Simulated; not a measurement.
Crystal: ZrB.

```
Zr B
1.0
     3.30629    0.00000    0.00000
     0.00000    3.35484    0.00000
     0.00000    0.00000    2.94334
Zr B
1 1
Direct
  0.00000 0.50000 0.14302
  0.50000 0.00000 0.76847
```

The cell was built by a generator and needn't be a form met in nature.

```yaml
Program: an electronic-structure code
Task: single point
Functional: PBE
Potentials_or_basis: all-electron LAPW, scalar-relativistic
Cutoff: 205 eV (chosen from the basis error)
Basis_error_allowed: 0.001 eV/atom
k_mesh: 8 × 8 × 9
Occupations: fermi-dirac, width 0.05 eV
Spin: no spin polarisation
```

On this cell: pressure -16.1 GPa; largest force 0.205 eV/Å; band gap on the k mesh none (metal or under the smearing width).

The same run follows on a disturbed copy (atoms moved at random, drawn with an rms of 0.05 Å):

```
Zr B
1.0
     3.30629    0.00000    0.00000
     0.00000    3.35484    0.00000
     0.00000    0.00000    2.94334
Zr B
1 1
Direct
  0.02277 0.48081 0.15207
  0.49899 0.00080 0.78012
```

Problem. What does the disturbed cell give?

Solution. The energy (extrapolated to zero smearing) moves by +7.3 meV/atom; pressure -15.6 GPa; largest force 0.331 eV/Å; band gap on the k mesh none (metal or under the smearing width).

Forces on the atoms (eV/Å):
```
Zr  -0.157  0.182  0.227
B    0.157 -0.182 -0.227
```

Stress tensor (GPa, compression positive):
```
-15.87  -0.28  -0.07
 -0.28 -14.68   0.15
 -0.07   0.15 -16.31
```

Caveats: so large a pressure means that the cell lies far from this level's equilibrium, or that cutoff or potentials fall short (some runs).

Of two timed runs behind this (PBE single point; inputs of 2 atoms), the shorter took 33 s of wall time and the longer 75 s, on one thread of Arm Neoverse V1. Launch command: `dft run input.yaml --threads 1 --pin off --max-ram 3072MiB --backend cpu --events-out ev --progress --plain --runs-dir out`. The hosts were shared, and the program was a development build.
